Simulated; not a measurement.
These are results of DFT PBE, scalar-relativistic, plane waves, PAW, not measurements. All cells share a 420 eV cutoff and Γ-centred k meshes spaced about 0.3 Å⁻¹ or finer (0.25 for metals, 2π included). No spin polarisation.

All energies are static (0 K, no zero-point motion).

Two relaxed structures of WF3:

1.

```
CELL_PARAMETERS angstrom
-1.33737 2.04269 5.96997
1.33737 -2.04269 5.96997
1.33737 2.04269 -5.96997
ATOMIC_POSITIONS crystal
W 0.50000 0.00000 0.50000
F 0.00000 0.00000 0.00000
F 0.65658 0.15658 0.50000
F 0.34342 0.84342 0.50000
```

2.

```
CELL_PARAMETERS angstrom
2.30558 -3.99330 0.00000
2.30558 3.99330 0.00000
-1.54618 0.00000 6.09369
ATOMIC_POSITIONS crystal
W 0.16665 0.83335 0.00000
W 0.83335 0.16665 0.00000
F 0.75294 0.75294 0.77326
F 0.24706 0.24706 0.22674
F 0.57612 0.90519 0.22690
F 0.09481 0.42388 0.77309
F 0.42388 0.09481 0.77309
F 0.90519 0.57612 0.22690
```

Question: Which would you expect to be lower, and how large is the difference?

Answer: Cell 2 is lower, by 147 meV/atom. Cell 1 has space group Immm (No. 71), 16.3 Å³/atom and no gap on its mesh; cell 2 has space group C2/m (No. 12), 14.0 Å³/atom and a gap of 0.52 eV. Counting F atoms around W (those within 1.25 times the shortest such distance or 1.15 times the sum of covalent radii, 1.27 where that leaves under three; a plus sign parts nearer from farther groups), cell 1 has W 2+2 and cell 2 has W 6. In cell 1, W is surrounded by 2 F at 1.87 Å, 2 F at 2.04 Å and 2 W at 2.67 Å; F on a site of symmetry mmm is surrounded by 2 W at 2.04 Å; F on a site of symmetry mm2 is surrounded by 1 W at 1.87 Å. In cell 2, W is surrounded by 6 F at 2.07 Å and 3 W at 2.66 Å; F on a site of symmetry m has 2 W at 2.07 Å; F on a site of symmetry 1 is surrounded by 2 W at 2.07 Å. Both come from trial cells of a structure search.

No dispersion correction is applied, so the spacing and binding between layers, chains or molecules are poorly described (Immm, C2/m), and this can change margins and order among such cells. These runs have no spin–orbit coupling, which can matter for W. Kohn–Sham gaps at this level usually fall short of measured ones. In Immm an odd number of electrons in the primitive cell allows no gap without spin; a larger cell or a magnetic state could open one. With atoms moved at random, cell 2 came back. Cell 1 had no clear such test and can be a saddle point.

Wall time of the runs, where recorded: PBE cell relaxation (2 runs, 4 to 8 atoms), 57 s to 5.1 min each on one thread; PBE phonon run, 20 min on 3 threads. They ran on Intel Xeon 6975P-C (Granite Rapids). Launch command of the longest: `dft run input.yaml --threads 3 --pin off --max-ram 7680MiB --backend cpu --events-out ev --progress --plain --runs-dir out`. The times give a sense of scale, and aren't a controlled comparison. The hosts were shared with other jobs. The program was a development build.
